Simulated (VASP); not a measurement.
# MnO: DFT+U with U raised in steps, by symmetry

MnO, Fm-3m (no. 225), 4 atoms in the cell. LDA, DFT+U, U raised in steps; PAW potentials Mn_pv, O (LDA set).

| Symmetry (ISYM) | U at once less U in steps (meV/atom) | Gap with U at once (eV) | Time (s) |
|---|---|---|---|
| 0 | 0.0 | 0.22 | 327 |
| 2 | 0.0 | 0.22 | 90 |

Limits: One magnetic order was run, so the gaps needn't be those of the ground state; other fillings of the same shell may lie lower.

## Input of the first row

INCAR.step1:
```
SYSTEM = MnO
PREC = Accurate ; ENCUT = 520
EDIFF = 1E-6 ; NELM = 200
ALGO = Normal ; ISMEAR = 0
SIGMA = 0.05 ; LREAL = .FALSE.
LASPH = .TRUE. ; LMAXMIX = 4
LORBIT = 11 ; LWAVE = .TRUE.
LCHARG = .TRUE. ; GGA = CA
VOSKOWN = 1 ; ISPIN = 2
MAGMOM = 5 5 0 0 ; ISYM = 0
AMIX = 0.2 ; BMIX = 1E-4
AMIX_MAG = 0.8 ; BMIX_MAG = 1E-4
LDAU = .TRUE. ; LDAUTYPE = 2
LDAUL = 2 -1 ; LDAUU = 0 0
LDAUJ = 0 0 ; LDAUPRINT = 1
```

INCAR.step2, as INCAR.step1 but for:
```
- LDAUU = 0 0
+ LDAUU = 1 0
+ ISTART = 1
+ ICHARG = 1
```

INCAR.step3, as INCAR.step2 but for:
```
- LDAUU = 1 0
+ LDAUU = 2 0
```

INCAR.step4 to INCAR.step5 change the same tag again: LDAUU = 3 0, 4 0.

INCAR.step6, as INCAR.step5 but for:
```
- LWAVE = .TRUE.
- LCHARG = .TRUE.
- ISTART = 1
- ICHARG = 1
+ LWAVE = .FALSE.
+ LCHARG = .FALSE.
```

KPOINTS:
```
k-points
0
Gamma
  7 7 7
```

POSCAR:
```
MnO
1.0
    0.0000000000      2.2239077028      2.2239077028
    2.2239077028      0.0000000000      2.2239077028
    4.4478154056      2.2239077028     -2.2239077028
Mn O
2 2
Direct
    0.0000000000      0.0000000000      0.0000000000
    0.5000000000      0.0000000000      0.5000000000
    0.7500000000      0.5000000000      0.2500000000
    0.2500000000      0.5000000000      0.7500000000
```

Commands (each step's output is kept before the next begins):
```
cat potpaw_LDA.64/Mn_pv/POTCAR potpaw_LDA.64/O/POTCAR > POTCAR
cp INCAR.step1 INCAR
mpirun -np 4 vasp_std > vasp.out
cp INCAR.step2 INCAR
mpirun -np 4 vasp_std > vasp.out
cp INCAR.step3 INCAR
mpirun -np 4 vasp_std > vasp.out
cp INCAR.step4 INCAR
mpirun -np 4 vasp_std > vasp.out
cp INCAR.step5 INCAR
mpirun -np 4 vasp_std > vasp.out
rm WAVECAR CHGCAR CHG
cp INCAR.step6 INCAR
mpirun -np 4 vasp_std > vasp.out
```

Changes of the last row against the first:
```
(all steps)
- ISYM = 0
+ ISYM = 2
```

VASP 6.6.1 took 327 s on 4 cores (AMD EPYC 7R13 (Zen 3)), a shared host.
